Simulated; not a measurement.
Free-standing sheet of ZrS$_{2}$ (a trial structure of the 1H type), relaxed with PBE+D3(BJ):

```yaml
crystal:
  lattice:
    - [3.54141, 0.00000, 0.00000]
    - [-1.77070, 3.06695, 0.00000]
    - [0.00000, 0.00000, 32.00000]
  periodic: [true, true, false]
  atoms:
    - { symbol: Zr, position: [0.00000, 0.00000, 0.50000] }
    - { symbol: S, position: [0.33333, 0.66667, 0.54924] }
    - { symbol: S, position: [0.33333, 0.66667, 0.45076] }
```

These are results of DFT PBE+D3(BJ), scalar-relativistic, plane waves, PAW, not measurements. Settings: cutoff 420 eV, Γ-centred mesh 12×12×1 on the computed 3-atom cell, Gaussian smearing of 0.02 eV; no spin polarisation. The sheet is isolated along c (Coulomb cut-off).

```json
{"Band gap on the sampled k points": "0.98 eV", "Least direct gap": "1.19 eV", "Ionisation potential from the Kohn-Sham band edge": "6.86 eV", "Electron affinity from the Kohn-Sham band edge": "5.88 eV"}
```

(1) What does r2SCAN give at the same atoms (12×12×1 mesh, 500 eV)?

(2) What does HSE06+D3(BJ) give at the same atoms (6×6×1 mesh, 420 eV)?

## Answers

(1) Band gap on the sampled k points 1.29 eV; least direct gap 1.52 eV; ionisation potential from the Kohn-Sham band edge 7.18 eV; electron affinity from the Kohn-Sham band edge 5.89 eV.

(2) Band gap on the sampled k points 1.84 eV; least direct gap 2.15 eV; ionisation potential from the Kohn-Sham band edge 7.57 eV; electron affinity from the Kohn-Sham band edge 5.73 eV.

Cost: 3 runs of about 8.8 core-minutes in all, on Intel Xeon Processor @ 2.50GHz (Skylake/Cascade Lake), Intel Xeon 6975P-C (Granite Rapids) (shared hosts).